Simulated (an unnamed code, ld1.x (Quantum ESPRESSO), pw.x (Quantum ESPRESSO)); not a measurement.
From atom to crystal: ultrasoft potential for Ga (Z = 31)

gallium (Ga), ultrasoft, made with ld1.x (Quantum ESPRESSO) 7.5 (PBE, scalar-relativistic). Core [Ar] 3d10, reference 4s2 4p1. Waves: 4s (bound): rcut 1.45, rcutus 2.00 bohr; 4s channel at 0.65 Ry: rcut 1.45, rcutus 2.00 bohr; 4p (bound): rcut 2.40, rcutus 3.10 bohr; 4p channel at 0.5 Ry: rcut 2.40, rcutus 3.10 bohr. Local part: all-electron potential smoothed inside 2.00 bohr (lloc = -1). Core correction: Bessel-smoothed model core inside 2.05 bohr. Augmentation charge: built from norm-conserving waves at rcut, not smoothed further.

Crystal test: bcc Ga in pw.x 7.5, no spin, 14³ k-points, Fermi–Dirac smearing 0.01 Ry, cutoffs 40/600 Ry. The reference is all-electron LAPW (unnamed code) with the same functional, mesh and smearing; V0 and B0 come from Birch–Murnaghan fits to the pressures at five volumes. Errors are pseudo minus all-electron; Δ is the rms difference of the E(V) curves that follow from these fits, minima aligned, over ±6 % about the mean V0. Mesh and smearing are coarse, so the numbers serve the comparison and aren't converged zero-temperature values; the lattice is a test structure that the element need not adopt.

All-electron: a0 = 3.373 Å (V0 = 19.18 Å³/atom), B0 = 46.6 GPa.

How far does the potential miss the all-electron equation of state?

mean pressure error (GPa): -11.61. The pressure does not cross zero within the volumes sampled, so no fit is given. The largest radius (3.10 bohr) exceeds half the bond length (2.77 bohr), so the spheres overlap, which is one possible source of error among others. This is a poor potential for the solid. The pseudo pressure rises with volume over part of the range, a mechanical instability.

| V (Å³/atom) | P all-electron (GPa) | P pseudo (GPa) |
| --- | --- | --- |
| 18.452 | 2.00 | -11.78 |
| 18.937 | 0.61 | -11.97 |
| 19.423 | -0.57 | -12.08 |
| 19.909 | -1.57 | -12.11 |
| 20.394 | -2.44 | -12.09 |

At the middle volume, how do free energy and pressure move when the wave cutoff is lowered (ecutrho held at 600 Ry)?

| cutoff (Ry) | shift of F (meV/atom) | shift of P (GPa) |
| --- | --- | --- |
| 18 | +1.6 | -0.04 |
| 24 | +0.4 | -0.00 |
| 32 | +0.2 | -0.01 |

Input at the middle volume:

```
&control
  calculation='scf', prefix='x', pseudo_dir='./', outdir='./tmp', tstress=.true., disk_io='none'
/
&system
  ibrav=0, nat=1, ntyp=1, ecutwfc=40, ecutrho=600, nbnd=8,
  occupations='smearing', smearing='fd', degauss=0.01
/
&electrons
  conv_thr=1e-09, mixing_beta=0.4, electron_maxstep=70
/
ATOMIC_SPECIES
Ga 1.0 Ga.UPF
CELL_PARAMETERS angstrom
  -1.69337095 1.69337095 1.69337095
  1.69337095 -1.69337095 1.69337095
  1.69337095 1.69337095 -1.69337095
ATOMIC_POSITIONS crystal
Ga 0.0000 0.0000 0.0000
K_POINTS automatic
14 14 14 0 0 0
```

```bash
pw.x < Ga.scf.in > Ga.scf.out
```

Lines of the output:

```
Message from routine setup:
     using ibrav=0 with symmetry is DISCOURAGED, use correct ibrav instead
     lattice parameter (alat)  =       5.5426  a.u.
     unit-cell volume          =     131.0729 (a.u.)^3
     number of electrons       =         3.00
     number of Kohn-Sham states=            8
     kinetic-energy cutoff     =      40.0000  Ry
     charge density cutoff     =     600.0000  Ry
     scf convergence threshold =      1.0E-09
     Exchange-correlation= PBE
     number of k points=   104  Fermi-Dirac smearing, width (Ry)=  0.0100
     iteration #  1     ecut=    40.00 Ry     beta= 0.40
     total energy              =      -7.16346257 Ry
     estimated scf accuracy    <       0.00433227 Ry
     iteration #  2     ecut=    40.00 Ry     beta= 0.40
     total energy              =      -7.16295184 Ry
     estimated scf accuracy    <       0.00132584 Ry
     iteration #  3     ecut=    40.00 Ry     beta= 0.40
     total energy              =      -7.16301811 Ry
     estimated scf accuracy    <       0.00000113 Ry
     iteration #  4     ecut=    40.00 Ry     beta= 0.40
     total energy              =      -7.16301869 Ry
     estimated scf accuracy    <       0.00000002 Ry
     iteration #  5     ecut=    40.00 Ry     beta= 0.40
     total energy              =      -7.16301870 Ry
     estimated scf accuracy    <          1.4E-09 Ry
     iteration #  6     ecut=    40.00 Ry     beta= 0.40
     the Fermi energy is     5.2580 ev
!    total energy              =      -7.16301870 Ry
     estimated scf accuracy    <          6.6E-11 Ry
     smearing contrib. (-TS)   =      -0.00196084 Ry
     The total energy is F=E-TS. E is the sum of the following terms:
     one-electron contribution =       2.48340702 Ry
     hartree contribution      =       0.01734759 Ry
     xc contribution           =      -4.54415214 Ry
     ewald contribution        =      -5.11766033 Ry
     convergence has been achieved in   6 iterations
          total   stress  (Ry/bohr**3)                   (kbar)     P=     -120.79
     Message from routine punch:
     Nothing written, as per user request (disk_io='none')
```

The run at the middle volume (104 k-points, 6 iterations) took about 4.7 s on one core of a shared host (Neoverse-V2, 96 threads, 742 GiB, load 22).
